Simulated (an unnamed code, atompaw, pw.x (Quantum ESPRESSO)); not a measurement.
From atom to crystal: PAW (atompaw) potential for lead

atompaw 4.2.0.5 input, output lines left out:

```
Pb 82
GGA-PBE scalarrelativistic loggrid 2001 logderivrange -3 5 201
6 6 5 4 0 0
6 1 2
0 0 0
c
c
c
c
c
v
c
c
c
c
v
c
c
c
c
2
3.00 2.45 2.40 2.20
y
3.75
n
y
4.9
n
y
0.2
n
custom rrkj vanderbiltortho sinc
3 -0.5 troulliermartins
2.20
2.20
3.00
3.00
3.00
```

Atomic tests: cutoffs needed: 6 Ry and 8 Ry (the cutoffs (Ry, on a coarse ladder) from which the occupation-weighted sum of valence levels, in a spherical-Bessel basis at the reference potential, stays within 10 and 1 mRy of its value at 400 Ry); ghost test: no extra level below or beside the all-electron valence levels (s, p, d, f tested) (spherical-Bessel basis up to 400 Ry, 20 bohr box); lowest eigenvalue of the overlap operator: 0.20 (p channel).

Crystal test: sc Pb in pw.x 7.5, no spin, 10³ k-points, Fermi–Dirac smearing 0.01 Ry, cutoffs 40/400 Ry. The lattice is a test structure that the element need not adopt, and mesh and smearing are coarse.

pw.x input:

```
&control
  calculation='scf', prefix='x', pseudo_dir='./', outdir='./tmp', tstress=.true., disk_io='none'
/
&system
  ibrav=0, nat=1, ntyp=1, ecutwfc=40, ecutrho=400, nbnd=9,
  occupations='smearing', smearing='fd', degauss=0.01
/
&electrons
  conv_thr=1e-09, mixing_beta=0.4, electron_maxstep=70
/
ATOMIC_SPECIES
Pb 1.0 Pb.UPF
CELL_PARAMETERS angstrom
  3.25708121 0.00000000 0.00000000
  0.00000000 3.25708121 0.00000000
  0.00000000 0.00000000 3.25708121
ATOMIC_POSITIONS crystal
Pb 0.0000 0.0000 0.0000
K_POINTS automatic
10 10 10 0 0 0
```

```bash
pw.x < Pb.scf.in > Pb.scf.out
```

Q: How does the run end?

A: It converges; the pressure is -1.31 GPa against -0.11 GPa from all-electron LAPW. This is a poor potential for the solid. The logarithmic derivative shows an extra or strongly shifted pseudo pole above the reference energy (d near 1.07 Ry). The log shows:

```
     scf convergence threshold =      1.0E-09
     Exchange-correlation= SLA PW PBX PBC
     number of k points=    56  Fermi-Dirac smearing, width (Ry)=  0.0100
     negative rho (up, down):  8.273E-04 0.000E+00
     iteration #  1     ecut=    40.00 Ry     beta= 0.40
     negative rho (up, down):  1.278E-03 0.000E+00
     total energy              =    -777.00302054 Ry
     estimated scf accuracy    <       0.00167721 Ry
     iteration #  2     ecut=    40.00 Ry     beta= 0.40
     negative rho (up, down):  2.170E-03 0.000E+00
     total energy              =    -777.00293012 Ry
     estimated scf accuracy    <       0.00055949 Ry
     iteration #  3     ecut=    40.00 Ry     beta= 0.40
     negative rho (up, down):  2.154E-03 0.000E+00
     total energy              =    -777.00296234 Ry
     estimated scf accuracy    <       0.00000742 Ry
     iteration #  4     ecut=    40.00 Ry     beta= 0.40
     negative rho (up, down):  2.126E-03 0.000E+00
     total energy              =    -777.00296920 Ry
     estimated scf accuracy    <       0.00000007 Ry
     iteration #  5     ecut=    40.00 Ry     beta= 0.40
     negative rho (up, down):  1.965E-03 0.000E+00
     total energy              =    -777.00296924 Ry
     estimated scf accuracy    <       0.00000004 Ry
     iteration #  6     ecut=    40.00 Ry     beta= 0.40
     negative rho (up, down):  2.036E-03 0.000E+00
     total energy              =    -777.00296925 Ry
     estimated scf accuracy    <       0.00000003 Ry
     iteration #  7     ecut=    40.00 Ry     beta= 0.40
     negative rho (up, down):  2.047E-03 0.000E+00
     the Fermi energy is     4.2971 ev
!    total energy              =    -777.00296925 Ry
     estimated scf accuracy    <          6.7E-10 Ry
     smearing contrib. (-TS)   =      -0.00279645 Ry
     convergence has been achieved in   7 iterations
     negative rho (up, down):  2.047E-03 0.000E+00
          total   stress  (Ry/bohr**3)                   (kbar)     P=      -13.07
     Message from routine punch:
     Nothing written, as per user request (disk_io='none')
```

Run time: one of the runs behind this, made with atompaw, took 11 s (wall time) on one thread of Intel Xeon 6975P-C. Command: `atompaw < Pb.input > Pb.log`. The machine was shared with other jobs.
